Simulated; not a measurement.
# Li3N: the cost of one run

Method: DFT PBE, scalar-relativistic, plane waves, PAW.

### 1 The system as given

Symmetry: P6/mmm, No. 191, hexagonal system. Conventional cell: a = 3.677 Å, b = 3.677 Å, c = 3.880 Å, α = 90.00°, β = 90.00°, γ = 120.00°. Li (site symmetry 6/mmm) is surrounded by 2 N at 1.94 Å. Around Li (site symmetry -6m2) lie 3 Li at 2.12 Å and 3 N at 2.12 Å. Around N (site symmetry 6/mmm) lie 8 Li at 1.94 to 2.12 Å.

Coordinates:

```xyz
4
Lattice="3.6768 0.0000 0.0000 -1.8384 3.1842 0.0000 0.0000 0.0000 3.8805" Properties=species:S:1:pos:R:3 pbc="T T T"
Li    0.0000    0.0000    1.9402
Li    0.0000    2.1228    0.0000
Li    1.8384    1.0614    0.0000
N     0.0000    0.0000    0.0000
```

The structure comes from the Crystallography Open Database.

### 2 A distortion that keeps the symmetry

The change: strain xx, yy, zz, yz, xz, xy = +7.6, +7.6, -1.4, +0.0, +0.0, +0.0 %.

The input, input.yaml:

```yaml
crystal:
  lattice:
    - [3.9554171462, 0.0, 0.0]
    - [-1.9777085731, 3.4254917312, 0.0]
    - [0.0, 0.0, 3.8252897166]
  atoms:
    - { symbol: Li, position: [0.0, 0.0, 0.5] }
    - { symbol: Li, position: [0.3333333333, 0.6666666667, 0.0] }
    - { symbol: Li, position: [0.6666666667, 0.3333333333, 0.0] }
    - { symbol: "N", position: [0.0, 0.0, 0.0] }
basis:
  ecutwfc: 420
kpoints:
  mp_grid: { grid: [12, 12, 8] }
hamiltonian:
  xc: pbe
scf:
  occupations: { method: gaussian, width: 0.02 }
output:
  forces: true
  stress: true
  eigenvalues: true
```

On the command line:

```
$ dft run input.yaml --threads 1 --pin off --max-ram 3584MiB --backend cpu --events-out ev --progress --plain --runs-dir out
```

Q: Estimate wall time and peak memory on 1 thread of Arm Neoverse V2, shared host.

About 2.4 s, with a peak of 0.32 GiB.
